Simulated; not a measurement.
# An added N started as a split pair with a N atom in wurtzite AlN, 97 atoms, charge +1

All numbers come from an electronic-structure code (PAW, plane waves, no spin–orbit coupling) at the single k point (¼, ¼, ¼) without its symmetry partners. The atoms were relaxed with PBEsol in a fixed cell; other functionals are single points on those atoms unless said otherwise. The valence top and gap of the host come from its small cell on a dense mesh, with the band extrema sought between the mesh points, lined up by the mean potential, PBEsol gap 4.09 eV, HSE06 gap 5.54 eV. The charge correction uses an assumed dielectric constant of 8.5.

Relaxed structure:

```
CELL_PARAMETERS angstrom
9.34145 0.00000 0.00000
0.00000 10.78657 0.00000
0.00000 0.00000 9.96706
ATOMIC_POSITIONS crystal
Al 0.16687 0.08341 0.24838
Al 0.16580 0.08278 0.74995
Al 0.00006 0.33355 0.24949
Al 0.99966 0.33291 0.74934
Al 0.50057 0.08319 0.24924
Al 0.50033 0.08323 0.74947
Al 0.33363 0.33273 0.24854
Al 0.32923 0.33010 0.75346
Al 0.16831 0.58345 0.24762
Al 0.16277 0.58142 0.75294
Al 0.00131 0.83385 0.24790
Al 0.00038 0.83327 0.74906
Al 0.83481 0.08465 0.24806
Al 0.83412 0.08327 0.74944
Al 0.66606 0.33404 0.24874
Al 0.66963 0.33043 0.75246
Al 0.50768 0.58716 0.21147
Al 0.49850 0.58193 0.74776
Al 0.33479 0.83256 0.24843
Al 0.33304 0.83673 0.75214
Al 0.83589 0.58428 0.24585
Al 0.83423 0.58171 0.74782
Al 0.67007 0.83531 0.24583
Al 0.66685 0.83573 0.74769
Al 0.00058 0.16779 0.49931
Al 0.00050 0.16705 0.99911
Al 0.33048 0.16103 0.49950
Al 0.33337 0.16524 0.00025
Al 0.16505 0.41535 0.49919
Al 0.16598 0.41593 0.00128
Al 0.00004 0.66713 0.49830
Al 0.00041 0.66705 0.99911
Al 0.66811 0.16421 0.49865
Al 0.66757 0.16585 0.00033
Al 0.49419 0.39014 0.51376
Al 0.50025 0.41346 0.99494
Al 0.30808 0.67472 0.51323
Al 0.33124 0.66831 0.99438
Al 0.16581 0.91771 0.49878
Al 0.16674 0.91717 0.00014
Al 0.83237 0.41617 0.49884
Al 0.83422 0.41657 0.99955
Al 0.69126 0.68045 0.50166
Al 0.67249 0.66967 0.99020
Al 0.50102 0.91644 0.49884
Al 0.50121 0.91739 0.99940
Al 0.83803 0.92150 0.49850
Al 0.83506 0.91766 0.99809
N 0.00111 0.16764 0.18966
N 0.00030 0.16672 0.69005
N 0.33414 0.16612 0.19051
N 0.33274 0.16518 0.69031
N 0.16715 0.41669 0.19176
N 0.16661 0.41644 0.69012
N 0.00252 0.66729 0.18931
N 0.99948 0.66661 0.68877
N 0.66700 0.16708 0.19111
N 0.66717 0.16560 0.68944
N 0.50001 0.41623 0.18688
N 0.49932 0.41104 0.69960
N 0.33366 0.66721 0.18590
N 0.32873 0.66859 0.69910
N 0.16836 0.91655 0.19073
N 0.16651 0.91661 0.68940
N 0.83323 0.41724 0.19067
N 0.83270 0.41588 0.68923
N 0.67687 0.67188 0.17772
N 0.66589 0.66664 0.68761
N 0.50139 0.91631 0.19054
N 0.49972 0.91662 0.68910
N 0.83605 0.91857 0.18869
N 0.83453 0.91690 0.68879
N 0.16466 0.08189 0.43920
N 0.16661 0.08307 0.94041
N 0.99862 0.33354 0.44014
N 0.00022 0.33349 0.94011
N 0.49980 0.08257 0.44035
N 0.50064 0.08365 0.94027
N 0.32834 0.32643 0.43998
N 0.33146 0.33193 0.94223
N 0.16201 0.58235 0.43900
N 0.16572 0.58210 0.94152
N 0.00078 0.83313 0.43943
N 0.00099 0.83317 0.93953
N 0.83525 0.08562 0.43884
N 0.83412 0.08386 0.93983
N 0.66438 0.33277 0.44091
N 0.66874 0.33212 0.94150
N 0.45489 0.55842 0.47976
N 0.50151 0.58359 0.94165
N 0.33351 0.83175 0.44090
N 0.33396 0.83539 0.94111
N 0.83805 0.58273 0.43787
N 0.83601 0.58230 0.93668
N 0.67186 0.84009 0.43802
N 0.66786 0.83605 0.93659
N 0.54348 0.60780 0.39832
```

Chemical potentials μ are those of reference phases of the elements at zero temperature by the same functional (the usual solids, diamond for C, grey Sn, and the molecules H2, N2, O2, F2, Cl2, Br2 and S8).

```
functional  E(defect) − E(host) − Σ nμ + q·E_VBM (eV)  monopole (eV)  alignment (eV)  formation energy at E_F = VBM (eV)  moment (μB)              wall time, shared host
    PBEsol                                       2.93           0.24           -0.01                                3.16          2.0  8.6 s on NVIDIA GB200 (relaxation)
     HSE06                                       2.40           0.24            0.00                                2.64          2.0                27 s on NVIDIA GB200
```

HSE06 one-electron levels near the gap (the ten most localised at most), from the host's valence top, not corrected for the charge's images:

```csv
level (eV),spin,filling,atoms sharing it,element of the atom with most weight
-0.29,up,1.00,49.6,spread
-0.27,down,1.00,51.0,spread
-0.24,up,1.00,54.1,spread
-0.23,down,1.00,55.0,spread
-0.14,up,1.00,50.3,spread
-0.13,down,1.00,52.2,spread
0.19,up,1.00,5.8,N
0.31,up,1.00,6.0,N
3.36,down,0.00,4.0,N
3.43,down,0.00,3.9,N
```

PBEsol tends to spread a hole over several anions where a hybrid would trap it on one, and single points on PBEsol atoms lack that distortion.

All elements are taken at their own reference at once; growth conditions shift these energies, within the limits that competing phases set.

One k point and a cell of this size can leave errors of several tenths of an eV in such numbers.
